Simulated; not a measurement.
The calculation used an electronic-structure code, DFT PBE, scalar-relativistic, plane waves, PAW. All cells share a 420 eV cutoff and Γ-centred k meshes spaced at most about 0.3 Å⁻¹ (2π included). No spin polarisation.

All energies are static (0 K, no zero-point motion).

Compare these two cells of CaHI, each relaxed at this level.

1.

```xyz
6
Lattice="4.2159 0.0000 0.0000 0.0000 4.3099 0.0000 0.0000 0.0000 10.5763" Properties=species:S:1:pos:R:3 pbc="T T T"
Ca    0.0000    2.1549    1.1828
Ca    2.1079    0.0000    9.3935
H     2.1079    2.1549   10.3489
H     0.0000    0.0000    0.2274
I     2.1079    2.1549    3.2884
I     0.0000    0.0000    7.2879
```

2.

```xyz
9
Lattice="9.2705 0.0000 0.0000 -4.6353 8.0285 0.0000 0.0000 0.0000 4.1249" Properties=species:S:1:pos:R:3 pbc="T T T"
Ca    2.9909    0.0000    0.0000
Ca    3.1398    5.4383    0.0000
Ca   -1.4954    2.5902    0.0000
H     3.3939    0.0000    2.0624
H     2.9383    5.0893    2.0624
H    -1.6969    2.9392    2.0624
I     0.0000    5.3523    0.0000
I     4.6353    2.6762    0.0000
I     0.0000    0.0000    2.0624
```

Question: Which form is favoured at zero pressure, and by what margin per atom?

Answer: Cell 1 is lower, by 132 meV/atom. Cell 1 has space group Pmmn (No. 59), 32.0 Å³/atom and a gap of 2.27 eV on its mesh; cell 2 has space group P-62m (No. 189), 34.1 Å³/atom and a gap of 2.35 eV. Counting H or I atoms around Ca (for each partner element, those within 1.25 times its shortest distance or 1.15 times the sum of covalent radii, where it is the nearest in units of that sum or under 1.3; a plus sign parts groups by distance over the sum of covalent radii), cell 1 has Ca 2+4 and cell 2 has Ca 4+2. Both come from invented guesses. The lowest form computed isn't among them: it has space group P4/nmm (No. 129), 26.6 Å³/atom, is reached from a Materials Project cell and lies 167 meV/atom below the best shown.

Weakly bound directions are ill-defined at this level, which has no dispersion term (Pmmn), and this can change margins and order among such cells. These runs have no spin–orbit coupling, which can matter for I. Kohn–Sham gaps at this level usually fall short of measured ones. The missing spin–orbit coupling can work the other way here. With hydrogen, zero-point motion can shift such differences by 10 meV/atom or more. Cells relaxed within their symmetry can be saddle points. Some structure types and database cells were kept out of the candidates from the start, so a known form may be missing.
